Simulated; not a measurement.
Two states of FeCuSeO

```
Cu Se Fe O
1.0
     3.84448   -0.01514   -0.00327
    -0.01514    3.88271   -0.02907
    -0.00741   -0.06575    8.62749
Cu Se Fe O
2 2 2 2
Direct
  0.72395 0.22224 0.48335
  0.19873 0.73359 0.49639
  0.24170 0.26386 0.33938
  0.75637 0.78310 0.65266
  0.28188 0.75940 0.00419
  0.72160 0.25181 0.00507
  0.25462 0.22652 0.92154
  0.76477 0.76639 0.07766
```

Level: PBE, with U_eff = 1.18 eV on Fe d (all-electron-ortho-atomic projectors); 420 eV; 5×5×2 (shifted by 0.5, 0, 0.5 steps) mesh; cold occupations (width 0.0164 eV); the program, fixed geometry.

State A: Fe5 down, Fe6 up (collinear spin). State B: Fe5 up, Fe6 up, O7 up, O8 up (collinear spin).

Q: Which state is lower, and how do they differ?

A: State A is lower by 4.4 meV an atom at zero smearing. So small a gap isn't resolved on this mesh where a state is a metal.

```
state  free energy (meV/atom)  largest moment in a small sphere (μB)  net moment (μB/cell)  gap on mesh (eV)  pressure (GPa)  largest force (eV/Å)
    A                     0.0                                   3.16                  0.21             metal             5.1                  2.52
    B                     4.4                                   3.38                  8.57             metal             5.3                  2.72
```

Origin: a cell with some sites substituted, so it need not be a known compound. Caveats: another magnetic order, which this cell may not hold, can open a gap; the k mesh is coarse if the cell is a metal; atoms or cell far from equilibrium.

Of two timed runs behind this (inputs of 8 atoms), the shorter took 75 s of wall time and the longer 76 s, on one thread (processor not recorded). The program was a development build.
